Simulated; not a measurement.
# SbAs: from a first guess to the relaxed zincblende type

First guess:

```xyz
2
Lattice="0.0000 3.1010 3.1010 3.1010 0.0000 3.1010 3.1010 3.1010 0.0000" Properties=species:S:1:pos:R:3 pbc="T T T"
As    0.0000    0.0000    0.0000
Sb    1.5505    1.5505    1.5505
```

Method: DFT, PBE, PAW with the program's default frozen-core files, scalar-relativistic.

Cell and atoms relax within the symmetry of the start on a 9×9×9 k mesh with 0.05 eV Fermi–Dirac smearing.

The start is built from a prototype, known or not as a phase of this compound; the cutoff is 420 eV.

No spin–orbit coupling, which matters for the heavy atoms here.

Q: What is the pressure of the first guess?

A: 8.47 GPa.

Q: What does it relax to?

A: a = 6.550 Å, b = 6.550 Å, c = 6.550 Å, α = 90.00°, β = 90.00°, γ = 90.00° (conventional cell), 35.13 Å³ per atom:
```cif
data_structure
_symmetry_space_group_name_H-M 'F-43m'
_symmetry_Int_Tables_number 216
_cell_length_a 6.5500
_cell_length_b 6.5500
_cell_length_c 6.5500
_cell_angle_alpha 90.000
_cell_angle_beta 90.000
_cell_angle_gamma 90.000
_cell_volume 281.00
loop_
_atom_site_label
_atom_site_type_symbol
_atom_site_symmetry_multiplicity
_atom_site_Wyckoff_symbol
_atom_site_fract_x
_atom_site_fract_y
_atom_site_fract_z
_atom_site_occupancy
As1 As 4 a 0.00000 0.00000 0.00000 1
Sb1 Sb 4 d 0.25000 0.25000 0.75000 1
```

Q: How much energy does the relaxation release?

A: 124 meV/atom.

Time and hardware: a run of the calculation behind this (2 atoms in its input) took 6.9 s of wall time on one thread of AMD EPYC 9R45 (Zen 5). Launch command: `dft run input.yaml --threads 1 --pin off --max-ram 2048MiB --backend cpu --events-out ev --progress --plain --runs-dir out`. The host was shared, so the time is rough. The program was a development build.
